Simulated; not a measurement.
All numbers below come from an electronic-structure code, DFT PBE, scalar-relativistic, plane waves, PAW. All cells share a 420 eV cutoff and Γ-centred k meshes spaced at most about 0.3 Å⁻¹ (about 0.25 or finer for metals, 2π included). No spin polarisation.

These are static total energies at zero pressure.

Compare these two cells of Mg2Cd3S2, each relaxed at this level.

A.

```cif
data_structure
_symmetry_space_group_name_H-M 'P-3m1'
_symmetry_Int_Tables_number 164
_cell_length_a 4.2128
_cell_length_b 4.2128
_cell_length_c 12.4323
_cell_angle_alpha 90.000
_cell_angle_beta 90.000
_cell_angle_gamma 120.000
_cell_volume 191.08
loop_
_atom_site_label
_atom_site_type_symbol
_atom_site_symmetry_multiplicity
_atom_site_Wyckoff_symbol
_atom_site_fract_x
_atom_site_fract_y
_atom_site_fract_z
_atom_site_occupancy
Mg1 Mg 2 d 0.66667 0.33333 0.40658 1
Cd1 Cd 2 d 0.66667 0.33333 0.86997 1
Cd2 Cd 1 a 0.00000 0.00000 0.00000 1
S1 S 2 d 0.33333 0.66667 0.38286 1
```

B.

```cif
data_structure
_symmetry_space_group_name_H-M 'R-3m:H'
_symmetry_Int_Tables_number 166
_cell_length_a 4.2264
_cell_length_b 4.2264
_cell_length_c 35.7699
_cell_angle_alpha 90.000
_cell_angle_beta 90.000
_cell_angle_gamma 120.000
_cell_volume 553.33
loop_
_atom_site_label
_atom_site_type_symbol
_atom_site_symmetry_multiplicity
_atom_site_Wyckoff_symbol
_atom_site_fract_x
_atom_site_fract_y
_atom_site_fract_z
_atom_site_occupancy
Mg1 Mg 6 c 0.33333 0.66667 0.30132 1
Cd1 Cd 6 c 0.00000 0.00000 0.12170 1
Cd2 Cd 3 b 0.33333 0.66667 0.16667 1
S1 S 6 c 0.00000 0.00000 0.29275 1
```

Question: Which would you expect to be lower, and how large is the difference?

Answer: They are level within the accuracy (5 meV/atom apart, with A the lower in these runs). A has space group P-3m1 (No. 164), 27.3 Å³/atom and no gap on its mesh; B has space group R-3m (No. 166), 26.3 Å³/atom and no gap. Counting Cd or Mg atoms around S (for each partner element, those within 1.25 times its shortest distance or 1.15 times the sum of covalent radii, where it is the nearest in units of that sum or under 1.3; a plus sign parts groups by distance over the sum of covalent radii), A has S 4+1 and B has S 4. In A, Mg is surrounded by 3 S at 2.45 Å, 1 S at 2.62 Å and 3 Mg at 3.36 Å; Cd on a site of symmetry 3m has 3 Cd at 2.92 Å and 1 S at 3.14 Å; S is surrounded by 3 Mg at 2.45 Å, 1 Mg at 2.62 Å and 1 Cd at 3.14 Å; 1 more site not described. In B, Mg has 4 S at 2.46–2.60 Å and 3 Mg at 3.35 Å; Cd on a site of symmetry 3m is surrounded by 3 Cd at 2.92 Å; S has 4 Mg at 2.46–2.60 Å; 1 more site not described. Both come from invented guesses. The lowest form computed isn't among them: it has space group I4/mmm (No. 139), 25.3 Å³/atom and lies 39 meV/atom below the best shown.

For metals, differences of a few meV/atom aren't resolved. Cells relaxed within their symmetry can be saddle points. Some types were kept out of the candidates beforehand, so the set may lack a known form.
